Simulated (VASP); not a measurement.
The system is SrTe.

```
Sr Te
1.0
    -0.13484    3.58999    3.58999
     3.58999   -0.13484    3.58999
     3.58999    3.58999   -0.13484
Sr Te
1 1
Direct
  0.99517 0.99517 0.99517
  0.25483 0.25483 0.25483
```

The cell was built by a generator and needn't be a form met in nature.

The cell isn't the ideal one: shear_111 strain -5.4%.

Base run:

| Property | Result |
| --- | --- |
| Program | VASP 6.6.1 |
| Functional | HSE06 |
| Potentials or basis | VASP PAW PBE potentials, release 64 (Sr_sv, Te) |
| Cutoff | 520 eV |
| k mesh | 4 × 4 × 4 |
| Occupations | gaussian, width 0.01 eV |
| Spin | no spin polarisation |

Its results: band gap on the k mesh 3.57 eV, indirect (least direct gap 3.65 eV); pressure 1.3 GPa.

The run is repeated on the same cell with these changes: functional from HSE06 to r2SCAN; k mesh from 4 × 4 × 4 to 6 × 6 × 6. What comes out?

Band gap on the k mesh 3.27 eV, indirect (least direct gap 3.35 eV); pressure 1.4 GPa.

Several settings changed at once, so the effect can't be laid on one alone.

Caveats: the PAW data sets were made with another functional, which shifts forces and pressure a little; spin-orbit coupling is left out, which moves the levels of the heavy elements.

A k mesh can miss the band edges.

Wall-clock times with 2 atoms in the input: r2SCAN single point, 79 s; HSE06 single point, 7.6 min. They ran on one MPI rank of Intel Xeon 6975P-C (Granite Rapids). Launch command: `mpirun -np 1 vasp_std > vasp.out`. This isn't a like-for-like benchmark. The hosts were shared with other jobs, which can slow a run.
